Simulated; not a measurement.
The calculation used an electronic-structure code, DFT PBE, scalar-relativistic, plane waves, PAW. Settings: cutoff 420 eV, Γ-centred meshes spaced at most about 0.3 Å⁻¹, and about 0.25 Å⁻¹ or finer for metals (2π included), Gaussian smearing. No spin polarisation.

All energies are static (0 K, no zero-point motion).

Task: Order these relaxed structures of Te2O by energy, lowest first, with the energy over the lowest of them.
A. Space group P6/mmm (No. 191), hexagonal, a = 4.936 Å, c = 3.115 Å. Around Te lie 3 Te at 2.85 Å, 2 Te at 3.11 Å and 6 O at 3.25 Å; around O lie 2 O at 3.11 Å and 12 Te at 3.25 Å (long against covalent radii, as for large ions).
B. Space group R3m (No. 160), trigonal, a = 3.766 Å, c = 18.806 Å. Around Te on its first site lie 3 O at 2.32 Å and 3 Te at 2.94 Å; Te on its second site is surrounded by 3 Te at 2.94 Å; around O lie 3 Te at 2.32 Å.
C. Space group P-3m1 (No. 164), trigonal, a = 3.905 Å, c = 4.817 Å. Te has 3 O at 2.69 Å and 3 Te at 2.94 Å; around O lie 6 Te at 2.69 Å.

Result: B (0 meV/atom), C (174 meV/atom), A (816 meV/atom). Forms: B R3m; C anti-cadmium iodide type, P-3m1; A P6/mmm. Counting O atoms around Te (those within 1.25 times the shortest such distance or 1.15 times the sum of covalent radii, 1.27 where that leaves under three; a plus sign parts nearer from farther groups; the shortest distance is added where it exceeds 1.18 times the sum of covalent radii; a slash parts the counts of unlike sites): B has Te 3/3+3 from 3.5 Å; C has Te 3 from 2.7 Å; A has Te 6 from 3.2 Å. B holds Te–Te nets (shortest 2.94 Å); C holds Te–Te nets (shortest 2.94 Å); A holds Te–Te nets (shortest 2.85 Å). All come from invented guesses. The lowest form computed isn't among them: it has space group P4/nmm (No. 129), 26.8 Å³/atom and lies 16 meV/atom below the best shown.

Weakly bound directions are ill-defined at this level, which has no dispersion term (R3m), and this can change margins and order among such cells. Spin–orbit coupling, which can matter for Te, is left out. O stands nearly free of neighbours here, and without spin polarisation the energy of such atoms comes out too high. Cells relaxed within their symmetry can be saddle points. Some types were kept out of the candidates beforehand, so the set may lack a known form.
